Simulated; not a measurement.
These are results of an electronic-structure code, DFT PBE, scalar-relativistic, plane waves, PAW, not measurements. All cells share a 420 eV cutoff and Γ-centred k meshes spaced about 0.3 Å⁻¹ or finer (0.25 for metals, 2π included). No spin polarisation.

All energies are static (0 K, no zero-point motion).

Compare these two cells of Os₃Au, each relaxed at this level.

A.

```cif
data_structure
_symmetry_space_group_name_H-M 'P4/mmm'
_symmetry_Int_Tables_number 123
_cell_length_a 2.7614
_cell_length_b 2.7614
_cell_length_c 7.9396
_cell_angle_alpha 90.000
_cell_angle_beta 90.000
_cell_angle_gamma 90.000
_cell_volume 60.54
loop_
_atom_site_label
_atom_site_type_symbol
_atom_site_symmetry_multiplicity
_atom_site_Wyckoff_symbol
_atom_site_fract_x
_atom_site_fract_y
_atom_site_fract_z
_atom_site_occupancy
Os1 Os 2 h 0.50000 0.50000 0.23345 1
Os2 Os 1 a 0.00000 0.00000 0.00000 1
Au1 Au 1 b 0.00000 0.00000 0.50000 1
```

B.

```cif
data_structure
_symmetry_space_group_name_H-M 'Pmmm'
_symmetry_Int_Tables_number 47
_cell_length_a 2.7676
_cell_length_b 3.8963
_cell_length_c 5.6152
_cell_angle_alpha 90.000
_cell_angle_beta 90.000
_cell_angle_gamma 90.000
_cell_volume 60.55
loop_
_atom_site_label
_atom_site_type_symbol
_atom_site_symmetry_multiplicity
_atom_site_Wyckoff_symbol
_atom_site_fract_x
_atom_site_fract_y
_atom_site_fract_z
_atom_site_occupancy
Os1 Os 1 c 0.00000 0.00000 0.50000 1
Os2 Os 2 t 0.50000 0.50000 0.72875 1
Au1 Au 1 a 0.00000 0.00000 0.00000 1
```

Task: Which form is favoured at zero pressure, and by what margin per atom?

Result: A is lower, by 64 meV/atom. A has Os and Au ordered on fcc sites, space group P4/mmm (No. 123), 15.1 Å³/atom and no gap on its mesh; B has Os and Au ordered on fcc sites, space group Pmmm (No. 47), 15.1 Å³/atom and no gap. Even the lower one lies +0.41 eV/atom against the reference forms of the elements (uncorrected), so neither is stable at this level. In A, Os on a site of symmetry 4mm has 8 Os at 2.69–2.76 Å and 4 Au at 2.88 Å; Os on a site of symmetry 4/mmm has 12 Os at 2.69–2.76 Å; around Au lie 4 Au at 2.76 Å and 8 Os at 2.88 Å. In B, Os on a site of symmetry mmm is surrounded by 10 Os at 2.71–2.77 Å and 2 Au at 2.81 Å; Os on a site of symmetry mm2 has 7 Os at 2.57–2.77 Å, 4 Au at 2.83 Å and 1 Os at 3.05 Å; Au is surrounded by 2 Au at 2.77 Å and 10 Os at 2.81–2.83 Å. Both come from trial cells of a structure search.

These runs have no spin–orbit coupling, which can matter for Au and Os. Trial moments fell under 0.15 μB along the way in P4/mmm and Pmmm; another start might hold them. With atoms moved at random, A came back. B had no clear such test and can be a saddle point.

Wall times, where recorded: PBE single point (2 runs, 4 atoms), 9.5 to 16 s each on one thread; PBE cell relaxation (2 runs, 4 atoms), 90 s to 1.8 min each on one thread; PBE phonon run, 30 min on 3 threads. They ran on Arm Neoverse V2. Launch command of the longest: `dft run input.yaml --threads 3 --pin off --max-ram 7680MiB --backend cpu --events-out ev --progress --plain --runs-dir out`. The times give a sense of scale, and aren't a controlled comparison. The hosts were shared, and the program was a development build.
